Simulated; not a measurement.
# LaCuSO (element-swapped structure): how the settings move a single-point run, part 2 of 2

How sensitive is a single-point run of LaCuSO (element-swapped structure) to its settings? A reference run comes first, then three runs with altered input.

Reference level DFT PBE, plane waves, PAW, scalar-relativistic, no spin polarisation. Earlier steps stand in the parts before.

## 5. Variant: eigensolver.kind davidson, hubbard.sites [{species: La, l: f, u_eff: 5.0}], hubbard.double_counting fll, ecutrho_ratio 9

Contents of input.yaml:

```yaml
crystal:
  lattice:
    - [3.981144, 0.0, 0.0]
    - [0.0, 3.981144, 0.0]
    - [0.0, 0.0, 8.871677]
  atoms:
    - { symbol: La, position: [0.25, 0.25, 0.13612] }
    - { symbol: La, position: [0.75, 0.75, 0.86388] }
    - { symbol: S, position: [0.25, 0.25, 0.69432] }
    - { symbol: S, position: [0.75, 0.75, 0.30568] }
    - { symbol: O, position: [0.75, 0.25, 0.0] }
    - { symbol: O, position: [0.25, 0.75, 0.0] }
    - { symbol: Cu, position: [0.75, 0.25, 0.5] }
    - { symbol: Cu, position: [0.25, 0.75, 0.5] }
  symmetry: { tolerance: 0.0003 }
kpoints:
  mp_grid: { grid: [5, 5, 2], shift: [0, 0, 0] }
magnetization:
  spin_polarized: false
scf:
  occupations: { method: fermi_dirac }
  eigensolver: { kind: davidson }
hamiltonian:
  pseudopotentials: { kind: paw }
  xc: pbe
  hubbard: { sites: [{ species: La, l: f, u_eff: 5.0 }], double_counting: fll }
basis:
  ecutwfc: 420
  ecutrho_ratio: 9
output:
  forces: true
  stress: true
  eigenvalues: true
```

Command:

```console
$ dft run input.yaml --threads 1 --pin off --max-ram 2560MiB --backend cpu --events-out ev --progress --plain --runs-dir out
```

Output:

```text
Warning: RAYON_NUM_THREADS=1 ignored (pool sized by the plan → 1); use --threads N
La: projections on atomic orbitals take those of the free atom [Kr 4d10] 4f0 5s2 5p6 5d1 6s2, of charge +0.00 (hamiltonian.pseudopotentials.projection_atoms); the dataset's partial waves leave at most 1.9e-5 of an orbital's norm unspanned inside its sphere
S: projections on atomic orbitals take those of the free atom [Ne] 3s2 3p4, of charge +0.00 (hamiltonian.pseudopotentials.projection_atoms); the dataset's partial waves leave at most 1.6e-7 of an orbital's norm unspanned inside its sphere
O: projections on atomic orbitals take those of the free atom [He] 2s2 2p4, of charge +0.00 (hamiltonian.pseudopotentials.projection_atoms); the dataset's partial waves leave at most 1.9e-8 of an orbital's norm unspanned inside its sphere
Cu: projections on atomic orbitals take those of the free atom [Ne] 3s2 3p6 3d10 4s1, of charge +0.00 (hamiltonian.pseudopotentials.projection_atoms); the dataset's partial waves leave at most 2.0e-6 of an orbital's norm unspanned inside its sphere
Engine: dft, aarch64-unknown-linux-gnu
Pseudopotentials: kind: paw
Pseudopotential: La, paw, valence charge 11, recommended cutoff 420 eV (normal), La.paw
Pseudopotential: S, paw, valence charge 6, recommended cutoff 420 eV (normal), S.paw
Pseudopotential: O, paw, valence charge 6, recommended cutoff 420 eV (normal), O.paw
Pseudopotential: Cu, paw, valence charge 19, recommended cutoff 420 eV (normal), Cu.paw
Functional definition: PBE
  parameter kappa = 0.804
  parameter beta = 0.06672455060314922
  exchange = pbe_x(kappa = kappa, mu = beta*pi^2/3)
  correlation = pbe_c(beta = beta)
davidson cushion auto → on  (block headroom 9 < Hubbard manifold empty extent 14; pin scf.eigensolver.cushion to override)
Crystal: 8 atoms, lattice volume = 140.612 Å³
Basis set: ecut = 420 eV, 2757 PW (Γ), exchange–correlation on 80×80×180 points (8 copies of the dense FFT grid, shifted against one another)
Bands: 51, of which v1, the nominal top of the filled ones, is band 42 counted from 1 (41 counted from 0)
Symmetry: 16 space group operations
Space group: P4/nmm (ITA 129), of the structure as read, at distance tolerance 1.6e-3 Å
k-points: 12 of 50
Non-local potential: La, projectors of the file, l = 0: 3, l = 1: 2, l = 2: 2, l = 3: 3
Non-local potential: S, projectors of the file, l = 0: 2, l = 1: 2, l = 2: 2
Non-local potential: O, projectors of the file, l = 0: 2, l = 1: 2, l = 2: 1
Non-local potential: Cu, projectors of the file, l = 0: 3, l = 1: 2, l = 2: 3, l = 3: 1
PAW form: soft (Blöchl's): semilocal exchange-correlation on the pseudo side does not see the compensation charge
PAW one-centre angular grid: La, 590 points (default); XC on 64 Gauss nodes
PAW one-centre angular grid: S, 110 points (default); XC on 64 Gauss nodes
PAW one-centre angular grid: O, 110 points (default); XC on 64 Gauss nodes
PAW one-centre angular grid: Cu, 590 points (default); XC on 64 Gauss nodes
Initial density: superposition of atomic densities (chi_scale 0.1, normalization cell, long waves of neutral atoms under a Hubbard term (reshape's long-wave potential 0.59 eV rms, cloud 3.12 Å wide))
Initial wavefunctions: pseudopotential atomic-orbital guess
Functional: x = pbe(κ = 0.804, μ = 0.2195149727645171), c = pbe(β = 0.06672455060314922)
iter 1 solved again at ethr=4.45e-3 eV; its pass at ethr=1.00e-1 eV (dr2=3.73e0 eV) is discarded
SCF iter   1: F=—  HF=-28699.514280 eV  |F-HF|=—  |Δ(HF+E_count)|=         —  Δρ=5.88e-2  dr2=4.05e0  ethr=4.45e-3  ⟨swp⟩=4.9  Hψ=3480  notcnv=0
preconditioner: auto → Resta (q_TF=auto, 2.504 Å⁻¹)  ε∞=7.5  [insulator: Δε(μ)=0.913 eV  Ē_g=9.852 eV  σ=0.100 eV  W_gap=0.95  n_scr=38 (ndim 8)  ℏωp=25.1 eV  f_vac=0.000  D(μ)=0.04/eV (n_scr^D=0)  ε∞_Penn≈7.5]
SCF iter   2: F=—  HF=-28699.471846 eV  |F-HF|=—  |Δ(HF+E_count)|=   4.24e-2  Δρ=4.20e-2  dr2=1.47e0  ethr=4.45e-3  ⟨swp⟩=5.5  Hψ=1803  notcnv=0  defer=1
SCF iter   3: F=—  HF=-28699.096338 eV  |F-HF|=—  |Δ(HF+E_count)|=   3.76e-1  Δρ=1.90e-2  dr2=4.84e-1  ethr=1.75e-3  ⟨swp⟩=4.2  Hψ=1710  notcnv=0
SCF iter   4: F=—  HF=-28699.061431 eV  |F-HF|=—  |Δ(HF+E_count)|=   3.49e-2  Δρ=7.41e-3  dr2=7.35e-2  ethr=5.77e-4  ⟨swp⟩=5.8  Hψ=1552  notcnv=0  defer=4
SCF iter   5: F=—  HF=-28699.066714 eV  |F-HF|=—  |Δ(HF+E_count)|=   5.28e-3  Δρ=3.02e-3  dr2=1.23e-2  ethr=8.75e-5  ⟨swp⟩=4.9  Hψ=1807  notcnv=0  defer=2
SCF iter   6: F=—  HF=-28699.070233 eV  |F-HF|=—  |Δ(HF+E_count)|=   3.52e-3  Δρ=9.60e-4  dr2=2.08e-3  ethr=1.47e-5  ⟨swp⟩=3.4  Hψ=1385  notcnv=0  defer=2
iter 7 solved again at ethr=2.06e-7 eV; its pass at ethr=2.47e-6 eV (dr2=1.73e-4 eV) is discarded
SCF iter   7: F=—  HF=-28699.070172 eV  |F-HF|=—  |Δ(HF+E_count)|=   6.17e-5  Δρ=2.77e-4  dr2=1.60e-4  ethr=2.06e-7  ⟨swp⟩=4.1  Hψ=3045  notcnv=0
SCF iter   8: F=—  HF=-28699.070290 eV  |F-HF|=—  |Δ(HF+E_count)|=   1.18e-4  Δρ=2.73e-4  dr2=7.72e-5  ethr=1.91e-7  ⟨swp⟩=4.1  Hψ=1640  notcnv=0  defer=1
SCF iter   9: F=—  HF=-28699.070280 eV  |F-HF|=—  |Δ(HF+E_count)|=   9.32e-6  Δρ=3.40e-5  dr2=1.98e-6  ethr=9.19e-8  ⟨swp⟩=3.8  Hψ=1412  notcnv=0
SCF iter  10: F=—  HF=-28699.070281 eV  |F-HF|=—  |Δ(HF+E_count)|=   1.23e-6  Δρ=1.42e-5  dr2=2.82e-7  ethr=2.35e-9  ⟨swp⟩=4.2  Hψ=2021  notcnv=0
SCF iter  11: F=-28699.070281 eV  HF=-28699.070281 eV  |F-HF|=3.18e-9  |Δ(HF+E_count)|=   1.36e-8  Δρ=2.57e-6  dr2=1.23e-8  ethr=3.36e-10  ⟨swp⟩=4.1  Hψ=1428  notcnv=0
SCF 1 converged in 11 iterations: F = -28699.070281 eV  dr2 = 1.23e-8
  Residual-converged pass: ⟨swp⟩=3.5  Hψ=1689  notcnv=0  max |occ|·‖R‖ = 5.8e-6 eV (tolerance 6.7e-6 eV)  dr2=1.35e-8  dr2_onsite=2.51e-8  max |Δocc| = 2.0e-9
SCF converged after 11 iterations
Free energy (F): -28699.070281 eV
Harris-Foulkes:  -28699.070281 eV  (|F-HF|=3.18e-9)
Internal energy: -28699.070130 eV  (E = F + TS)
E sigma→0 (E₀):  -28699.070206 eV
Entropy (-TS):   -0.000151 eV (-0.019 meV/atom)
Fermi energy:    11.394288 eV
--- Per-component energies (eV) ---
  E_band       = -903.730349
  E_kinetic    = 1554.316872
  E_local      = -13652.615079  (includes V_loc(G=0)·N_el)
  E_nonlocal   = 1146.424080
  E_hartree    = 6044.953145
  E_xc         = -799.800143
  E_vxc        = -889.539121  (∫ρ·V_xc dr)
  E_hubbard    = 0.855158  (on-site DFT+U / exact-exchange correction)
  E_vhub       = 0.843274  (the Hubbard potential's part of the band-sum identity)
  E_paw        = -15696.800945  (= ΣΔE_a)
  E_vpaw       = -1153.063212  (= ΣTr[D̂ρ^β])
  E_aug_tail   = 0.000171  (compensation charges beyond the density's cutoff)
  E_ewald      = -7296.403390
  E_smearing   = -0.000151  (= −TS)
  E_closure    = -0.000000  (closes the sum)
  Σ components = -28699.070281   (vs F -28699.070281, Δ=0.00e0)
--- Forces (eV/Å), atoms counted from 1 ---
  atom   1  La     0.00000000     0.00000000     1.34549919
  atom   2  La     0.00000000     0.00000000    -1.34549919
  atom   3  S      0.00000000     0.00000000    -1.85500710
  atom   4  S      0.00000000     0.00000000     1.85500710
  atom   5  O      0.00000000     0.00000000    -0.00000000
  atom   6  O      0.00000000     0.00000000     0.00000000
  atom   7  Cu     0.00000000     0.00000000     0.00000000
  atom   8  Cu     0.00000000     0.00000000     0.00000000
  max |Σ_I F_I| component: 4.72e-16 eV/Å
--- Stress (GPa, compression-positive) ---
        2.443504       0.000000       0.000000
        0.000000       2.443504       0.000000
        0.000000       0.000000      -0.170459
  P = ⅓ Tr σ = 1.5722 GPa (15.722 kbar)
--- Band table (eV; the first three rows and the last of 12) ---
  k-point 0: bands = ["-100.5728", "-100.5706", "-57.9909", "-57.9909", "-57.9747", "-57.9747", "-57.9670", "-57.9641", "-21.0575", "-20.7873", "-8.2684", "-6.7940", "-4.8986", "-4.8986", "-4.5499", "-4.3372", "-4.3372", "-3.1896", "-1.5272", "-1.4296", "5.7509", "5.8774", "6.4999", "6.7850", "6.7850", "7.4347", "7.4347", "7.8343", "8.3154", "8.3154", "8.4512", "8.4862", "8.4862", "9.0346", "9.2524", "9.6875", "9.7189", "9.7189", "9.8610", "9.9962", "10.5988", "10.5988", "12.0154", "13.2951", "13.5596", "14.3910", "14.6717", "15.2200", "15.7801", "15.8451", "15.8451"]
  k-point 1: bands = ["-100.5728", "-100.5706", "-57.9909", "-57.9909", "-57.9747", "-57.9747", "-57.9669", "-57.9641", "-21.0575", "-20.7873", "-8.2676", "-6.7939", "-4.8986", "-4.8986", "-4.5732", "-4.3372", "-4.3372", "-3.1196", "-1.7343", "-1.2640", "5.1263", "6.4932", "6.7528", "6.7528", "7.2116", "7.2347", "7.7145", "7.7145", "7.8041", "7.8041", "8.4513", "8.7868", "8.7868", "9.1253", "9.2847", "9.4093", "9.6874", "9.7810", "9.7810", "9.9962", "10.4715", "10.4715", "12.5404", "13.3282", "13.5755", "14.1166", "14.6664", "15.0749", "15.7902", "15.9043", "15.9974"]
  k-point 2: bands = ["-100.5726", "-100.5708", "-57.9894", "-57.9893", "-57.9763", "-57.9763", "-57.9667", "-57.9644", "-21.0117", "-20.7911", "-8.3380", "-7.4088", "-4.8255", "-4.6263", "-4.6215", "-4.3675", "-4.2307", "-2.8230", "-1.5997", "-1.3750", "5.8901", "6.1612", "6.6588", "6.8778", "6.9230", "7.3560", "7.4183", "7.6683", "7.8908", "8.1483", "8.2836", "8.4364", "8.5766", "9.0596", "9.1776", "9.3916", "9.5808", "9.5867", "9.9970", "10.0987", "10.1444", "10.4806", "12.5861", "13.7079", "14.0847", "14.6355", "14.8113", "14.9506", "15.2011", "15.2642", "15.9861"]
  k-point 11: bands = ["-100.5718", "-100.5716", "-57.9922", "-57.9907", "-57.9751", "-57.9735", "-57.9656", "-57.9654", "-20.8240", "-20.7970", "-8.6846", "-8.6155", "-5.0215", "-4.8197", "-4.7567", "-4.6119", "-2.5969", "-2.5091", "-1.3700", "-1.3086", "5.7438", "6.2893", "6.4169", "6.9809", "7.2169", "7.3836", "7.7294", "7.7841", "8.0788", "8.0983", "8.3344", "8.6562", "8.7708", "8.8094", "8.9672", "9.0126", "9.3661", "9.4934", "9.5685", "9.6054", "10.0515", "10.0739", "13.1938", "13.5066", "14.0429", "14.6588", "15.1150", "15.1771", "15.7320", "15.7639", "16.1311"]
Occupation matrices written to <dir>
```

It took 18 s on 1 thread of Arm Neoverse V1, shared host; peak memory 0.62 GiB.

Changing the solver, Hubbard U and numerical grids moves the energy by +138.5 meV/atom, and the pressure goes from -0.1 to 1.6 GPa, the gap on the mesh goes from 1.44 to 1.42 eV and the largest force goes from 1.80 to 1.86 eV/Å. The U term adds an energy of its own, so the shift says nothing about which run is better. Cost: 11 SCF cycles against 9, 18 s against 8.1 s.

## 6. Comparison

What follows sums up all 2 parts.

| run | ending | energy change | pressure (GPa) | gap (eV) | force (eV/Å) | cycles | time |
| --- | --- | --- | --- | --- | --- | --- | --- |
| reference | converged | 0 | -0.1 | 1.44 | 1.80 | 9 | 8.1 s |
| 1: mp_grid.grid [2, 2, 1] | converged | +48.3 meV/atom | 0.1 | 1.44 | 1.41 | 9 | 2.4 s |
| 2: preconditioner resta, scf.algorithm density_mixing | converged | 0.0 meV/atom | -0.1 | 1.44 | 1.80 | 9 | 10 s |
| 3: eigensolver.kind davidson, hubbard.sites [{species: La, l: f, u_eff: 5.0}], hubbard.double_counting fll, ecutrho_ratio 9 | converged | +138.5 meV/atom (U changed: no physical gain or loss) | 1.6 | 1.42 | 1.86 | 11 | 18 s |

Times don't compare one to one where runs were asked for different outputs or read a saved state (see the inputs); cycles may leave out searches for a lower state.

Residual by cycle in the longest SCF loop of each run; runs are numbered as in the table. The quantity is the density residual dr2, in eV.

```
cycle  reference    run 1    run 2    run 3
    1    0.00522   0.0373  0.00522     4.05
    2     0.0025  0.00814   0.0025     1.47
    3    0.00173   0.0075  0.00173    0.484
    4     3.8e-4   6.3e-4   3.8e-4   0.0735
    5     4.2e-5   9.5e-5   4.2e-5   0.0123
    6     1.8e-5   7.3e-6   1.8e-5  0.00208
    7     1.6e-6   1.9e-6   1.6e-6   1.6e-4
    8     1.1e-7   4.9e-7   1.1e-7   7.7e-5
    9     2.8e-8   2.8e-8   2.8e-8   2.0e-6
   10          -        -        -   2.8e-7
   11          -        -        -   1.2e-8
```

Of the converged runs whose energies compare with the reference's, «mp_grid.grid [2, 2, 1]» moves the energy most (+48.3 meV/atom). A changed U is a change of model: its shifts are not errors of convergence. The gap of the reference lacks spin-orbit coupling, though the cell holds La.

The reference is no final answer either: the cell is far from equilibrium (forces up to 1.8 eV/Å), so its values aren't those of the relaxed material; the structure is made up and not relaxed.
